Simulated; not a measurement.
The calculation used an electronic-structure code, DFT PBE, scalar-relativistic, plane waves, PAW. Settings: cutoff 420 eV, Γ-centred meshes spaced at most about 0.3 Å⁻¹, and about 0.25 Å⁻¹ or finer for metals (2π included), Gaussian smearing. No spin polarisation.

Each guess is relaxed in cell and atoms at zero pressure, on a coarse mesh first where it starts far from rest and then on a converged one. The steps can't lower the symmetry of the start, but it can rise. Energies are static (0 K, no zero-point motion).

Two unrelaxed guesses for GaSbTeSe2:

A.

```
CELL_PARAMETERS angstrom
5.23910 0.00000 0.00000
-2.61955 4.53720 0.00000
0.00000 0.00000 10.17383
ATOMIC_POSITIONS crystal
Ga 0.33333 0.66667 0.75000
Ga 0.66667 0.33333 0.25000
Sb 0.66667 0.33333 0.75000
Sb 0.33333 0.66667 0.25000
Te 0.00000 0.00000 0.50000
Te 0.00000 0.00000 0.00000
Se 0.66667 0.33333 0.43647
Se 0.33333 0.66667 0.56353
Se 0.66667 0.33333 0.06353
Se 0.33333 0.66667 0.93647
```

B.

```
CELL_PARAMETERS angstrom
5.02593 0.00000 0.00000
0.00000 5.02593 0.00000
0.00000 0.00000 5.05636
ATOMIC_POSITIONS crystal
Ga 0.00000 0.00000 0.00000
Sb 0.50000 0.50000 0.50000
Te 0.50000 0.50000 0.00000
Se 0.50000 0.00000 0.50000
Se 0.00000 0.50000 0.50000
```

Question: Which guess leads to the lower structure, and by how much?

Answer: A ends lower, by 169 meV/atom. A: P6_3/mmc at 24.2 Å³/atom → P6_3/mmc at 26.2 Å³/atom; B: P4/mmm at 25.5 Å³/atom → P4/mmm at 33.4 Å³/atom. Counting Se or Te atoms around Ga and Sb (for each partner element, those within 1.25 times its shortest distance or 1.15 times the sum of covalent radii, where it is the nearest in units of that sum or under 1.3; the shortest distance is added where it is long for a bond), the end of A has Ga 2, Sb 2 and the end of B has Ga 4 from 3.8 Å, Sb 6. End of A. Conventional cell: a = 5.180 Å, c = 11.262 Å. Ga has 2 Se at 2.78 Å and 3 Sb at 2.99 Å; Sb has 2 Se at 2.85 Å and 3 Ga at 2.99 Å; Te has 6 Se at 2.99 Å; around Se lie 1 Ga at 2.78 Å, 1 Sb at 2.85 Å, 3 Te at 2.99 Å and 3 Se at 2.99 Å. End of B. Conventional cell: a = 5.362 Å, c = 5.814 Å. Ga is surrounded by 4 Te at 3.79 Å and 8 Se at 3.95 Å (long contacts); Sb is surrounded by 4 Se at 2.68 Å and 2 Te at 2.91 Å; Te is surrounded by 2 Sb at 2.91 Å and 4 Ga at 3.79 Å; Se is surrounded by 2 Sb at 2.68 Å, 4 Se at 3.79 Å, 4 Ga at 3.95 Å and 4 Te at 3.95 Å.

Ends held by symmetry can be saddle points. Neither end is the lowest form computed: that has space group P3m1 (No. 156) and lies 0.46 eV/atom below the better end. Even the lowest of the cells shown lies +0.14 eV/atom against the elements. Spin–orbit coupling, which can matter for Sb and Te, is left out. Some candidate types were left out of the draw beforehand, so a known form may be missing.
